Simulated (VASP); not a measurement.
**VASP 6.6.1 run: GeSe**

INCAR

```
NBANDS = 17
EDIFF = 1E-7
SIGMA = 0.005
LWAVE = .FALSE.
LASPH = .TRUE.
ISMEAR = 1
LREAL = .FALSE.
IBRION = -1
ENCUT = 520
GGA = PE
LCHARG = .FALSE.
PREC = Accurate
NSW = 0
ISIF = 2
NELM = 120
```

KPOINTS

```
KPOINTS created by Atomic Simulation Environment
0
Gamma
8 8 8
0 0 0
```

POSCAR

```
Ge Se
 1.0000000000000000
    -0.0352793865000000    2.8037200846000001    2.8037200846000001
     2.8037200846000001   -0.0352793865000000    2.8037200846000001
     2.8037200846000001    2.8037200846000001   -0.0352793865000000
 Ge  Se
   1   1
Cartesian
  0.0000000000000000  0.0000000000000000  0.0000000000000000
  2.7860803913499996  2.7860803913499996  2.7860803913499996
```

The recommended PBE PAW datasets give the neutral cell 20 valence electrons.

Command

```
mpirun -np 1 vasp_std
```

OSZICAR

```
N       E                     dE             d eps       ncg     rms          rms(c)
DAV:   1     0.117560131562E+03    0.11756E+03   -0.10044E+04  2393   0.245E+03
DAV:   2     0.589759175198E+01   -0.11166E+03   -0.10756E+03  2426   0.461E+02
DAV:   3    -0.818516043513E+01   -0.14083E+02   -0.13986E+02  2590   0.101E+02
DAV:   4    -0.853493064460E+01   -0.34977E+00   -0.34949E+00  2695   0.161E+01
DAV:   5    -0.853954838347E+01   -0.46177E-02   -0.46175E-02  2797   0.220E+00    0.305E+00
DAV:   6    -0.844107318124E+01    0.98475E-01   -0.25745E-01  3229   0.324E+00    0.183E+00
DAV:   7    -0.844250880907E+01   -0.14356E-02   -0.45663E-02  2547   0.104E+00    0.876E-01
DAV:   8    -0.844449818238E+01   -0.19894E-02   -0.59270E-03  2884   0.888E-01    0.108E-01
DAV:   9    -0.844438264768E+01    0.11553E-03   -0.85988E-04  3144   0.365E-01    0.374E-02
DAV:  10    -0.844442065604E+01   -0.38008E-04   -0.10048E-04  2623   0.701E-02    0.120E-02
DAV:  11    -0.844442235175E+01   -0.16957E-05   -0.20808E-05  3123   0.635E-02    0.234E-03
DAV:  12    -0.844442242664E+01   -0.74890E-07   -0.13984E-06  2874   0.124E-02    0.165E-03
DAV:  13    -0.844442221991E+01    0.20673E-06   -0.11554E-07  2216   0.496E-03    0.517E-04
DAV:  14    -0.844442216282E+01    0.57084E-07   -0.30402E-08  1399   0.107E-03
   1 F= -.84444222E+01 E0= -.84444197E+01  d E =-.729217E-05
```

From OUTCAR

```
k-points           NKPTS =     65   k-points in BZ     NKDIM =     65   number of bands    NBANDS=     17

   NELECT =      20.0000    total number of electrons

   dimension x,y,z NGX =    30 NGY =   30 NGZ =   30
   dimension x,y,z NGXF=    60 NGYF=   60 NGZF=   60

  energy-cutoff  :      520.00
  volume of cell :       44.91
      direct lattice vectors                 reciprocal lattice vectors
    -0.035279387  2.803720085  2.803720085    -0.175003314  0.177233454  0.177233454
     2.803720085 -0.035279387  2.803720085     0.177233454 -0.175003314  0.177233454
     2.803720085  2.803720085 -0.035279387     0.177233454  0.177233454 -0.175003314

 k-points in reciprocal lattice and weights: KPOINTS created by Atomic Simulation Env
   0.00000000  0.00000000  0.00000000       0.002
   0.12500000  0.00000000  0.00000000       0.012
   0.25000000  0.00000000  0.00000000       0.012
   0.37500000  0.00000000  0.00000000       0.012
   0.50000000  0.00000000  0.00000000       0.006
   0.12500000  0.12500000  0.00000000       0.012
   0.25000000  0.12500000 -0.00000000       0.023
   0.37500000  0.12500000  0.00000000       0.023
   ...

 E-fermi :   5.1607

 k-point     1 :       0.0000    0.0000    0.0000
  band No.  band energies     occupation
      1     -20.0566      2.00000
      2     -20.0566      2.00000
      3     -20.0543      2.00000
      4     -20.0543      2.00000
      5     -20.0538      2.00000
      6      -9.7071      2.00000
      7      -0.4516      2.00000
      8       2.7531      2.00000
      9       2.7531      2.00000
     10       2.9464      2.00000
     11       9.0880      0.00000
     12       9.1601      0.00000
     13       9.1601      0.00000
     14      11.0238      0.00000
     15      11.0238      0.00000
     16      11.3136      0.00000
     17      13.4717      0.00000

 k-point     2 :       0.1250    0.0000    0.0000
  band No.  band energies     occupation
      1     -20.0570      2.00000
      2     -20.0569      2.00000
      3     -20.0541      2.00000
      4     -20.0538      2.00000
      5     -20.0533      2.00000
      6      -9.5573      2.00000
      7      -1.1719      2.00000
      8       2.7699      2.00000
      9       2.9273      2.00000
     10       3.2518      2.00000
     11       8.3271      0.00000
     12       8.3740      0.00000
     13       8.4286      0.00000
     14      11.0991      0.00000
     15      11.4245      0.00000
     16      11.6926      0.00000
     17      14.6028      0.00000

 k-point     3 :       0.2500    0.0000    0.0000
  band No.  band energies     occupation
      1     -20.0580      2.00000
      2     -20.0577      2.00000
      3     -20.0537      2.00000
      4     -20.0522      2.00000
      5     -20.0518      2.00000
      6      -9.1385      2.00000
      7      -2.5472      2.00000
      8       2.8399      2.00000
      9       2.9706      2.00000
     10       3.9771      2.00000
     11       7.0797      0.00000
     12       7.1024      0.00000
     13       7.2000      0.00000
     14      11.6325      0.00000
     15      12.5386      0.00000
     16      12.8365      0.00000
     17      16.9938      0.00000

 ...

  Total        0.1875791      0.1875791      0.1875791      0.0865766      0.0865766      0.0865766
  in kB        6.6917655      6.6917655      6.6917655      3.0885652      3.0885652      3.0885652
  external PRESSURE =       6.6917655 kB  Pullay stress =       0.0000000 kB

 POSITION                                       TOTAL-FORCE (eV/Angst)
 -----------------------------------------------------------------------------------
      0.00000      0.00000      0.00000        -0.000000     -0.000000     -0.000000
      2.78608      2.78608      2.78608         0.000000      0.000000      0.000000
 -----------------------------------------------------------------------------------
    total drift:                               -0.000000      0.000000      0.000000

  FREE ENERGIE OF THE ION-ELECTRON SYSTEM (eV)
  ---------------------------------------------------
  free  energy   TOTEN  =        -8.4444221628 eV

  energy  without entropy=       -8.4444148707  energy(sigma->0) =       -8.44441973
```

It converged. Results: gap between bands v and c on the k mesh -0.05 eV (bands overlap: a metal); least direct gap on the k mesh 0.09 eV; pressure 0.7 GPa. Band v is the last that the valence electrons fill when counted band by band, and c is the next.

On sound settings PBE gives a gap of -0.05 eV on its mesh and a pressure of 0.7 GPa for the intended cell.

The run took about 41 s on one core of a shared host (Intel Xeon Platinum 8488C) and held 0.2 GiB at most.
